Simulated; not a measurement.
PaS (rocksalt structure)

Computed with an electronic-structure code (plane waves, PAW, 420 eV cutoff): PBE, scalar-relativistic, collinear spin, 10×10×10 k-mesh, Gaussian smearing of 0.05 eV; PAW files: the program's generated set soft_2.

```
Pa S
1.0
     0.00000    2.75313    2.75313
     2.75313    0.00000    2.75313
     2.75313    2.75313    0.00000
Pa S
1 1
Direct
  0.50000 0.50000 0.50000
  0.00000 0.00000 0.00000
```

The cell was built from a prototype; rock salt is the usual structure of such lanthanide and actinide compounds.

Magnetic state: non-magnetic, site spin moments none.

The geometry was relaxed with PBE and stays fixed; the gap of the first row includes a band path, the others are on their meshes. A negative pressure means that the level wants a smaller cell.

```csv
level,k-mesh,gap (eV),P (GPa),largest spin moment (μB),f electrons (Löwdin),rough cost (core-min)
PBE,10×10×10,metal,0.0,0.00,1.84,–
```

Task: One more run on this cell gave a gap of zero (metallic), a pressure of -5.0 GPa, a largest spin moment of 0.00 μB. Which level was it?
A. PBE with spin–orbit coupling, moments started along [001] (10×10×10)
B. PBEsol (10×10×10)
C. r²SCAN (10×10×10, 500 eV)
D. LDA (10×10×10)

Result: B.

Task: One more run on this cell gave a gap of zero (metallic), a pressure of -6.9 GPa, a largest spin moment of 0.00 μB. Which level was it?
A. LDA (10×10×10)
B. PBEsol (10×10×10)
C. PBE with spin–orbit coupling, moments started along [001] (10×10×10)
D. r²SCAN (10×10×10, 500 eV)

Result: A.

The levels offered and not asked for:
| level | k-mesh | gap (eV) | P (GPa) | largest spin moment (μB) | f electrons (Löwdin) | rough cost (core-min) |
| --- | --- | --- | --- | --- | --- | --- |
| r²SCAN | 10×10×10, 500 eV | metal | 0.9 | 0.45 | 1.84 | 2.4 |
| PBE with spin–orbit coupling, moments started along [001] | 10×10×10 | metal | 0.2 | 0.00 | 1.81 | 3 |

**Why the levels differ.**

To first order a pressure P at this geometry moves the equilibrium volume by ΔV/V ≈ P/B0, with B0 = 138 GPa from PBE's equation of state: r²SCAN 0.87/138.5 = +0.6 %, about 21.0 Å³/atom; PBEsol −4.97/138.5 = −3.6 %, about 20.1 Å³/atom; LDA −6.90/138.5 = −5.0 %, about 19.8 Å³/atom (from 20.87). These are estimates, not relaxations.

The pressures rise from LDA over PBEsol to PBE. The gradient terms favour an uneven density and so weaken the binding; PBEsol's are smaller than PBE's, and LDA has none.

Site moments are integrated over atomic spheres, and over Gaussian weights of 0.5 Å with spin–orbit coupling, which catches less, so rows with and without it don't compare exactly; the coupling itself also lowers spin moments.

Levels after the first row that show no cost went on from its state.

Pressures are a third of the stress tensor's trace; costs are rough, on shared cores.

Hardware used for the timed runs behind this: 2 threads of Arm Neoverse V1. The hosts were shared, and the program was a development build.
